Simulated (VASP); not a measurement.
# GaP (P6_3mc) in VASP: a series of runs

Runs on GaP. Level: PBE. Tasks: single point.

Program: VASP 6.6.1. These are calculated values, not measurements. Logs are shortened: lines on timing, memory, paths and dates and some standing lists are left out, and cuts for length are marked.

**1. The crystal as given**

Symmetry: P6_3mc, No. 186, hexagonal system. Conventional cell: a = 3.842 Å, b = 3.842 Å, c = 6.337 Å, α = 90.00°, β = 90.00°, γ = 120.00°. Ga (site symmetry 3m) has 4 P at 2.36 to 2.37 Å as nearest neighbours. P (site symmetry 3m) has 4 Ga at 2.36 to 2.37 Å as nearest neighbours.

The cell was built by a generator and needn't be a form met in nature.

**2. Single point, PBE**

The input, INCAR:

```
PREC = Accurate
ENCUT = 520
EDIFF = 1E-6
ISMEAR = -1
SIGMA = 0.02
LREAL = F
LASPH = T
NELM = 100
ALGO = Normal
ISIF = 2
LWAVE = F
LCHARG = T
GGA = PE
LELF = T
LVHAR = T
NBANDS = 26
```

The input, KPOINTS:

```
regular mesh
0
Gamma
  12 12 4
```

The input, POSCAR:

```
GaP
1.0
    3.8421141776      0.0000000000      0.0000000000
   -1.9210570888      3.3273684821      0.0000000000
    0.0000000000      0.0000000000      6.3369870957
Ga P
2 2
Direct
    0.3333333333      0.6666666667      0.0005908129
    0.6666666667      0.3333333333      0.5005908129
    0.3333333333      0.6666666667      0.3744091871
    0.6666666667      0.3333333333      0.8744091871
```

Potentials or basis: VASP PAW PBE potentials, release 64 (Ga_d, P).

The run is started by

```bash
cat potpaw_PBE.64/Ga_d/POTCAR potpaw_PBE.64/P/POTCAR > POTCAR
mpirun -np 1 vasp_std > vasp.out
```

OUTCAR:

```text
PREC = Accurate
   ENCUT = 520
   EDIFF = 1E-6
   ISMEAR = -1
   LREAL = F
   LASPH = T
   NELM = 100
   ISIF = 2
   GGA = PE

 ion  position               nearest neighbor table
   1  0.333  0.667  0.001-   4 2.36   4 2.36   4 2.36   3 2.37
   2  0.667  0.333  0.501-   3 2.36   3 2.36   3 2.36   4 2.37
   3  0.333  0.667  0.374-   2 2.36   2 2.36   2 2.36   1 2.37
   4  0.667  0.333  0.874-   1 2.36   1 2.36   1 2.36   2 2.37

  LATTYP: Found a hexagonal cell.
 ALAT       =     3.8421141776
 C/A-ratio  =     1.6493489789

  Lattice vectors:

 A1 = (   3.8421141776,   0.0000000000,   0.0000000000)
 A2 = (  -1.9210570888,   3.3273684821,   0.0000000000)
 A3 = (   0.0000000000,   0.0000000000,   6.3369870957)

Analysis of symmetry for initial positions (statically):
=====================================================================
 Subroutine PRICEL returns:
 Original cell was already a primitive cell.

 Routine SETGRP: Setting up the symmetry group for a
 hexagonal supercell.

 Subroutine GETGRP returns: Found 12 space group operations
 (whereof  6 operations were pure point group operations)
 out of a pool of 24 trial point group operations.

The static configuration has the point symmetry C_3v.
 The point group associated with its full space group is C_6v.

Analysis of symmetry for dynamics (positions and initial velocities):
=====================================================================
 Subroutine PRICEL returns:
 Original cell was already a primitive cell.

 Routine SETGRP: Setting up the symmetry group for a
 hexagonal supercell.

 Subroutine GETGRP returns: Found 12 space group operations
 (whereof  6 operations were pure point group operations)
 out of a pool of 24 trial point group operations.

The dynamic configuration has the point symmetry C_3v.
 The point group associated with its full space group is C_6v.

 Subroutine INISYM returns: Found 12 space group operations
 (whereof  6 operations are pure point group operations),
 and found     1 'primitive' translations

----------------------------------------------------------------------------------------

                                     Primitive cell

  volume of cell :      81.0129

  direct lattice vectors                    reciprocal lattice vectors
     3.842114178  0.000000000  0.000000000     0.260273369  0.150268899  0.000000000
    -1.921057089  3.327368482  0.000000000     0.000000000  0.300537799  0.000000000
     0.000000000  0.000000000  6.336987096     0.000000000  0.000000000  0.157803698

  length of vectors
     3.842114178  3.842114178  6.336987096     0.300537799  0.300537799  0.157803698

  position of ions in fractional coordinates (direct lattice)
     0.333333333  0.666666667  0.000590813
     0.666666667  0.333333333  0.500590813
     0.333333333  0.666666667  0.374409187
     0.666666667  0.333333333  0.874409187

  ion indices of the primitive-cell ions
   primitive index   ion index
                 1           1
                 2           2
                 3           3
                 4           4

----------------------------------------------------------------------------------------

 KPOINTS: regular mesh

Automatic generation of k-mesh.
 Grid dimensions read from file:
 generate k-points for:   12   12    4

 Generating k-lattice:

  Cartesian coordinates                     Fractional coordinates (reciprocal lattice)
     0.021689447  0.012522408  0.000000000     0.083333333  0.000000000  0.000000000
     0.000000000  0.025044817  0.000000000     0.000000000  0.083333333  0.000000000
     0.000000000  0.000000000  0.039450925     0.000000000  0.000000000  0.250000000

  Length of vectors
     0.025044817  0.025044817  0.039450925

  Shift w.r.t. Gamma in fractional coordinates (k-lattice)
     0.000000000  0.000000000  0.000000000

 Subroutine IBZKPT returns following result:
 ===========================================

 Found     57 irreducible k-points:

 Following reciprocal coordinates:
            Coordinates               Weight
  0.000000  0.000000  0.000000      1.000000
  0.083333  0.000000  0.000000      6.000000
  0.166667  0.000000  0.000000      6.000000
  0.250000  0.000000  0.000000      6.000000
  0.333333  0.000000  0.000000      6.000000
  0.416667 -0.000000  0.000000      6.000000
[... 16 lines left out ...]
  0.250000  0.000000  0.250000     12.000000
  0.333333  0.000000  0.250000     12.000000
 [... further k-points ...]
   k-points           NKPTS =     57   k-points in BZ     NKDIM =     57   number of bands    NBANDS=     26
   number of dos      NEDOS =    301   number of ions     NIONS =      4
   total plane-waves  NPLWV =  43200
   dimension x,y,z NGX =    30 NGY =   30 NGZ =   48
   dimension x,y,z NGXF=    60 NGYF=   60 NGZF=   96
   ions per type =               2   2
   NGX,Y,Z   is equivalent  to a cutoff of  12.98, 12.98, 12.59 a.u.
   NGXF,Y,Z  is equivalent  to a cutoff of  25.96, 25.96, 25.18 a.u.
 SYSTEM =  unknown system
   PREC   = accura    normal or accurate (medium, high low for compatibility)
   ISTART =      0    job   : 0-new  1-cont  2-samecut
   ICHARG =      2    charge: 1-file 2-atom 10-const
   ISPIN  =      1    spin polarized calculation?
   LNONCOLLINEAR =      F non collinear calculations
   LSORBIT =      F    spin-orbit coupling
   LASPH  =      T    aspherical Exc in radial PAW
   ENCUT  =  520.0 eV  38.22 Ry    6.18 a.u.   7.14  7.14 11.78*2*pi/ulx,y,z
   NELM   =    100;   NELMIN=  2; NELMDL= -5     # of ELM steps
   EDIFF  = 0.1E-05   stopping-criterion for ELM
   LREAL  =      F    real-space projection
   EDIFFG = 0.1E-04   stopping-criterion for IOM
   NSW    =      0    number of steps for IOM
   IBRION =     -1    ionic relax: 0-MD 1-quasi-New 2-CG
   NFREE  =      0    steps in history (QN), initial steepest desc. (CG)
   ISIF   =      2    stress and relaxation
   ISYM   =      2    0-nonsym 1-usesym 2-fastsym
   POTIM  = 0.5000    time-step for ionic-motion
   TEBEG  =    0.0;   TEEND  =   0.0 temperature during run
   PSTRESS=    0.0 pullay stress
   NELECT =      36.0000    total number of electrons
   NUPDOWN=      -1.0000    fix difference up-down
   EMIN   =  10.00;   EMAX   =-10.00  energy-range for DOS
   EFERMI =   0.00;   METHOD = LEGACY
   ISMEAR =    -1;   SIGMA  =   0.02  broadening in eV -4-tet -1-fermi 0-gaus
   EFERMI_NEDOS =   21; number of points for ismear=-14 and -15
   IALGO  =     38    algorithm
   IMIX   =      4    mixing-type and parameters
     AMIX     =   0.40;   BMIX     =  1.00
     AMIX_MAG =   1.60;   BMIX_MAG =  1.00
  volume/ion in A,a.u.               =      20.25       136.68
  Fermi-wavevector in a.u.,A,eV,Ry     =   1.249274  2.360785 21.234412  1.560685
  Thomas-Fermi vector in A             =   2.383322
   LORBIT       =      0    0 simple, 1 ext, 2 COOP (PROOUT), +10 PAW based schemes
   GGA     = PE    functional components
   LHFCALC =     F    Hartree Fock is set to
   AEXX    =    0.0000 exact exchange contribution
   IVDW    =     0    specifies the selected vdW correction
   LEPSILON=     F    determine dielectric tensor
   LRPA    =     F    only Hartree local field effects (RPA)
 non-spin polarized calculation
  energy-cutoff  :      520.00
  volume of cell :       81.01
 maximum number of plane-waves:      2208
 NGX is ok and might be reduce to    30
   NGX = 15   NGY = 15   NGZ = 23

 number of electron      35.9999990 magnetization

 Free energy of the ion-electron system (eV)
  ---------------------------------------------------
  ext. energy  EPLUGINS =         0.00000000
  ---------------------------------------------------
  free energy    TOTEN  =       -18.20095947 eV

  energy without entropy =      -18.20095947  energy(sigma->0) =      -18.20095947

 E-fermi :   5.1364     XC(G=0):  -9.8258

 val. band max:        4.7450239680   @ k =   0.0000   0.0000   0.0000
 cond. band min:       6.1148500790   @ k =   0.0000   0.0000   0.0000
 fundamental gap:      1.3698261110
 Fermi energy:         5.1363657467

 k-point     1 :       0.0000    0.0000    0.0000
  band No.  band energies     occupation
      1      -9.9896      2.00000
      2      -9.9078      2.00000
      3      -9.9034      2.00000
      4      -9.9034      2.00000
      5      -9.8890      2.00000
      6      -9.8890      2.00000
[... 18 lines left out ...]
     25      10.2640      0.00000
     26      12.6743      0.00000

 k-point     2 :       0.0833    0.0000    0.0000
  band No.  band energies     occupation
      1      -9.9917      2.00000
      2      -9.9108      2.00000
      3      -9.9051      2.00000
      4      -9.9011      2.00000
      5      -9.8865      2.00000
      6      -9.8862      2.00000
[... 18 lines left out ...]
     25      10.5468      0.00000
     26      12.0775      0.00000

 k-point     3 :       0.1667    0.0000    0.0000
  band No.  band energies     occupation
      1      -9.9975      2.00000
      2      -9.9283      2.00000
      3      -9.8999      2.00000
      4      -9.8955      2.00000
      5      -9.8791      2.00000
      6      -9.8787      2.00000
[... 18 lines left out ...]
     25      11.2489      0.00000
     26      11.3025      0.00000

 k-point     4 :       0.2500    0.0000    0.0000
  band No.  band energies     occupation
      1     -10.0059      2.00000
      2      -9.9508      2.00000
      3      -9.8932      2.00000
      4      -9.8889      2.00000
      5      -9.8689      2.00000
      6      -9.8685      2.00000
[... 18 lines left out ...]
     25      11.9605      0.00000
     26      12.3804      0.00000

 k-point     5 :       0.3333    0.0000    0.0000
  band No.  band energies     occupation
      1     -10.0142      2.00000
      2      -9.9720      2.00000
      3      -9.8871      2.00000
      4      -9.8840      2.00000
      5      -9.8596      2.00000
      6      -9.8580      2.00000
[... 18 lines left out ...]
     25      12.2818      0.00000
     26      13.3828      0.00000

 k-point     6 :       0.4167   -0.0000    0.0000
  band No.  band energies     occupation
      1     -10.0200      2.00000
      2      -9.9872      2.00000
      3      -9.8831      2.00000
      4      -9.8814      2.00000
      5      -9.8532      2.00000
      6      -9.8502      2.00000
[... 427 lines left out ...]
 k-point    21 :       0.0833    0.0000    0.2500
  band No.  band energies     occupation
      1      -9.9809      2.00000
      2      -9.9257      2.00000
      3      -9.9003      2.00000
      4      -9.8994      2.00000
      5      -9.8890      2.00000
      6      -9.8888      2.00000
[... 18 lines left out ...]
     25      10.1488      0.00000
     26      12.6819      0.00000

 k-point    22 :       0.1667    0.0000    0.2500
  band No.  band energies     occupation
      1      -9.9880      2.00000
      2      -9.9399      2.00000
      3      -9.8958      2.00000
      4      -9.8933      2.00000
      5      -9.8818      2.00000
      6      -9.8814      2.00000
[... 18 lines left out ...]
     25      10.8764      0.00000
     26      11.9954      0.00000

 k-point    23 :       0.2500    0.0000    0.2500
  band No.  band energies     occupation
      1      -9.9979      2.00000
      2      -9.9591      2.00000
      3      -9.8897      2.00000
      4      -9.8859      2.00000
      5      -9.8725      2.00000
      6      -9.8717      2.00000
[... 18 lines left out ...]
     25      11.8597      0.00000
     26      12.0011      0.00000

 k-point    24 :       0.3333    0.0000    0.2500
  band No.  band energies     occupation
      1     -10.0077      2.00000
      2      -9.9778      2.00000
      3      -9.8843      2.00000
      4      -9.8800      2.00000
      5      -9.8643      2.00000
      6      -9.8626      2.00000
[... 18 lines left out ...]
     25      12.8346      0.00000
     26      12.8638      0.00000

 [... further k-points ...]

------------------------ aborting loop because EDIFF is reached ----------------------------------------

  FORCE on cell =-STRESS in cart. coord.  units (eV):
  Direction    XX          YY          ZZ          XY          YZ          ZX
  --------------------------------------------------------------------------------------
  -------------------------------------------------------------------------------------
  Total        1.2100901      1.2100901      1.1651491      0.0000000      0.0000000      0.0000000
  in kB       23.9317413     23.9317413     23.0429512      0.0000000      0.0000000      0.0000000
  external PRESSURE =      23.6354779 kB  Pullay stress =       0.0000000 kB

 VOLUME and BASIS-vectors are now :
 -----------------------------------------------------------------------------
  energy-cutoff  :      520.00
  volume of cell :       81.01
      direct lattice vectors                 reciprocal lattice vectors
     3.842114178  0.000000000  0.000000000     0.260273369  0.150268899  0.000000000
    -1.921057089  3.327368482  0.000000000     0.000000000  0.300537799  0.000000000
     0.000000000  0.000000000  6.336987096     0.000000000  0.000000000  0.157803698

 POSITION                                       TOTAL-FORCE (eV/Angst)
 -----------------------------------------------------------------------------------
     -0.00000      2.21825      0.00374         0.000000     -0.000000      0.001782
      1.92106      1.10912      3.17224        -0.000000      0.000000      0.001782
     -0.00000      2.21825      2.37263        -0.000000     -0.000000     -0.001782
      1.92106      1.10912      5.54112         0.000000      0.000000     -0.001782
 -----------------------------------------------------------------------------------
    total drift:                               -0.000000     -0.000000     -0.000672

  FREE ENERGIE OF THE ION-ELECTRON SYSTEM (eV)
  ---------------------------------------------------
  free  energy   TOTEN  =       -18.2009594667 eV

  energy  without entropy=      -18.2009594666  energy(sigma->0) =      -18.20095947
```

It took 2.1 min on 1 thread of Intel Xeon Platinum 8488C (Sapphire Rapids), shared host; peak memory 0.24 GiB.

What came out:

| Item | Value |
| --- | --- |
| Free energy | -18.2010 eV |
| Pressure | 2.4 GPa |
| Band gap on the k mesh | 1.37 eV, direct |

A k mesh can miss the band edges. A hybrid or GW would open this gap; PBE tends to underestimate it.

**3. Single point, PBE (uniaxial_z strain -2.5%)**

The input, INCAR:

```
SYSTEM = GaP
  ALGO = Fast
  EDIFF = 1E-6
  ENCUT = 520
  GGA = PE
  ISIF = 2
  ISMEAR = -1
  LASPH = .True.
  LCHARG = .True.
  LELF = .True.
  LREAL = .False.
  LVHAR = .True.
  LWAVE = .False.
  NBANDS = 26
  NELM = 100
  PREC = Accurate
  SIGMA = 0.02
```

The input, KPOINTS:

```
k-points
0
Gamma
  12 12 4
  0 0 0
```

The input, POSCAR:

```
GaP
1.0
    3.8421141776      0.0000000000      0.0000000000
   -1.9210570888      3.3273684821      0.0000000000
    0.0000000000      0.0000000000      6.1785624183
Ga P
2 2
Direct
    0.3333333333      0.6666666667     -0.0011416224
    0.6666666667      0.3333333333      0.4988583776
    0.3333333333      0.6666666667      0.3761416224
    0.6666666667      0.3333333333      0.8761416224
```

Potentials or basis: VASP PAW PBE potentials, release 64 (Ga_d, P).

The run is started by

```bash
cat potpaw_PBE.64/Ga_d/POTCAR potpaw_PBE.64/P/POTCAR > POTCAR
mpirun -np 1 vasp_std > vasp.out
```

Wall time 2.7 min (1 thread of Intel Xeon Platinum 8488C (Sapphire Rapids), shared host); peak memory 0.25 GiB.

Results (log left out):

```yaml
Free_energy: -18.1401 eV
Pressure: 4.8 GPa
Largest_force: 0.019 eV/Å
Band_gap_on_the_k_mesh: 1.19 eV, direct
```

Forces in eV/Å, atoms in the order of the input:
```
Ga   0.000  0.000 -0.019
Ga   0.000  0.000 -0.019
P    0.000  0.000  0.019
P    0.000  0.000  0.019
```

Stress tensor (GPa, compression positive):
```
3.47 0.00 0.00
0.00 3.47 0.00
0.00 0.00 7.43
```

Levels at points of the mesh, in eV from the valence-band top:
```csv
k point,band 14,band 15,band 16,band 17,band 18,band 19,band 20,band 21,band 22,band 23
"(0.00, 0.00, 0.00)",-1.37,-1.37,-0.02,0.00,0.00,1.19,2.16,3.57,3.57,4.28
"(0.50, 0.00, 0.00)",-5.65,-4.27,-2.89,-2.49,-1.20,1.40,3.03,4.00,4.66,6.24
"(0.00, 0.00, 0.50)",-3.89,-0.78,-0.78,-0.78,-0.78,2.06,2.06,4.37,4.37,4.37
"(0.50, 0.00, 0.50)",-6.80,-2.19,-2.19,-2.08,-2.08,1.80,1.80,3.09,3.09,7.11
```
